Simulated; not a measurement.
Equation of state of PtS

```cif
data_structure
_symmetry_space_group_name_H-M 'Fm-3m'
_symmetry_Int_Tables_number 225
_cell_length_a 5.0487
_cell_length_b 5.0487
_cell_length_c 5.0487
_cell_angle_alpha 90.000
_cell_angle_beta 90.000
_cell_angle_gamma 90.000
_cell_volume 128.69
loop_
_atom_site_label
_atom_site_type_symbol
_atom_site_symmetry_multiplicity
_atom_site_Wyckoff_symbol
_atom_site_fract_x
_atom_site_fract_y
_atom_site_fract_z
_atom_site_occupancy
Pt1 Pt 4 a 0.00000 0.00000 0.00000 1
S1 S 4 b 0.50000 0.00000 0.00000 1
```

The runs use the primitive cell with vectors (0.000, 2.524, 2.524), (2.524, 0.000, 2.524), (2.524, 2.524, 0.000) Å, to which the k mesh refers.

The cell was built from the rocksalt type and relaxed in the same program, and has space group Fm-3m; it needn't be a known or the stable phase.

No spin–orbit coupling, which matters for the heavy atoms here.

Levels of theory: DFT, PBE, all-electron LAPW, scalar-relativistic; DFT, PBE, PAW with the program's default frozen-core files, scalar-relativistic.

For LAPW: a Γ-centred 13×13×13 k mesh, Fermi–Dirac smearing of 0.05 eV, basis error target 0.5 meV/atom, no spin polarisation. PAW takes a cutoff of 420 eV at this cell. The runs share mesh, smearing and spin set-up. Plane-wave (PAW) pressures include the program's estimate of the Pulay term.

The cell above is scaled evenly, with fractional coordinates and shape held.

```
V/V(cell)  V (Å³/atom)  P, LAPW (GPa)  P, PAW (GPa)
   0.9500       15.282           8.80          8.77
   0.9750       15.684           4.08          4.06
   1.0000       16.086           0.03          0.01
   1.0250       16.488          -3.44         -3.46
   1.0500       16.890          -6.42         -6.43
```

**Question.** What do Birch–Murnaghan fits to the pressures give?

**Answer.** LAPW: V0 = 16.09 Å³/atom, B0 = 150 GPa, B0′ = 5.1; PAW: V0 = 16.09 Å³/atom, B0 = 150 GPa, B0′ = 5.2.

PAW's V0 lies -0.01 % from the all-electron value and its B0 0.0 %. Symmetry fixes shape and coordinates here, so this is the relaxed modulus.

Cost: 10 timed runs behind this (inputs of 2 atoms) took 3.9 to 40 s of wall time each (median 21 s), on one thread (processor not recorded). The program was a development build.
